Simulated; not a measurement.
**¹⁴N nuclear quadrupole resonance in Ta5N6 at a changed volume**

Cell: a COD entry, relaxed with PBE at fixed cell and then changed (volume scaled by 0.98, ions relaxed).

```yaml
crystal:
  lattice:
    - [5.14126, 0.00000, 0.00000]
    - [-2.57063, 4.45246, 0.00000]
    - [0.00000, 0.00000, 10.28351]
  atoms:
    - { symbol: Ta, position: [0.33333, 0.66667, 0.00000] }
    - { symbol: Ta, position: [0.66667, 0.33333, 0.50000] }
    - { symbol: Ta, position: [0.66667, 0.33333, 0.00000] }
    - { symbol: Ta, position: [0.33333, 0.66667, 0.50000] }
    - { symbol: Ta, position: [0.32542, 0.00000, 0.25000] }
    - { symbol: Ta, position: [0.32542, 0.32542, 0.75000] }
    - { symbol: Ta, position: [0.00000, 0.32542, 0.25000] }
    - { symbol: Ta, position: [0.67458, 0.00000, 0.75000] }
    - { symbol: Ta, position: [0.67458, 0.67458, 0.25000] }
    - { symbol: Ta, position: [0.00000, 0.67458, 0.75000] }
    - { symbol: N, position: [0.33583, 0.00000, 0.62116] }
    - { symbol: N, position: [0.33583, 0.33583, 0.12116] }
    - { symbol: N, position: [0.00000, 0.33583, 0.62116] }
    - { symbol: N, position: [0.66417, 0.00000, 0.12116] }
    - { symbol: N, position: [0.66417, 0.66417, 0.62116] }
    - { symbol: N, position: [0.00000, 0.66417, 0.12116] }
    - { symbol: N, position: [0.00000, 0.66417, 0.37884] }
    - { symbol: N, position: [0.66417, 0.66417, 0.87884] }
    - { symbol: N, position: [0.66417, 0.00000, 0.37884] }
    - { symbol: N, position: [0.00000, 0.33583, 0.87884] }
    - { symbol: N, position: [0.33583, 0.33583, 0.37884] }
    - { symbol: N, position: [0.33583, 0.00000, 0.87884] }
```

Atoms are numbered from 1 in the order listed; like atoms form one site, named after its first atom.

Method: Kohn–Sham DFT, PBE, plane waves and PAW, scalar-relativistic, 420 eV cutoff, Γ-centred 8×8×4 k-points, Fermi–Dirac smearing 0.05 eV.

¹⁴N: I = 1, Q = 20.44 mb (year-2017 value). Static lattice, zero field.

(1) At which frequencies do the ¹⁴N NQR lines lie?

Results:

(1) For I = 1 the lines are ν± = (3/4)|C_Q|(1 ± η/3) and ν₀ = |C_Q|η/2.

| site | atoms | V_zz (10²¹ V/m²) | C_Q (MHz) | η | line frequencies (MHz) |
| --- | --- | --- | --- | --- | --- |
| N | 11, 12, 13, 14, 15, 16, … | -0.72 | -0.358 | 0.99 | 0.177, 0.180, 0.357 |

The run finds no gap above 0.1 eV (a metal, or nearly one), so the gradients can move by 10 % or more with the k-mesh. Without spin–orbit coupling the gradients at and beside Ta can be off by some per cent, at some sites by more. At this changed cell the PBE pressure is 14 GPa.

The run behind this (22 atoms in its input) needed 16 s (wall time) on 4 threads of AMD EPYC 9R45 (Zen 5), with a peak memory of 1.4 GiB. The command was `dft run input.yaml --threads 4 --pin off --max-ram 8192MiB --backend cpu --events-out ev --progress --plain --runs-dir out`. The host was shared, and the program was a development build.
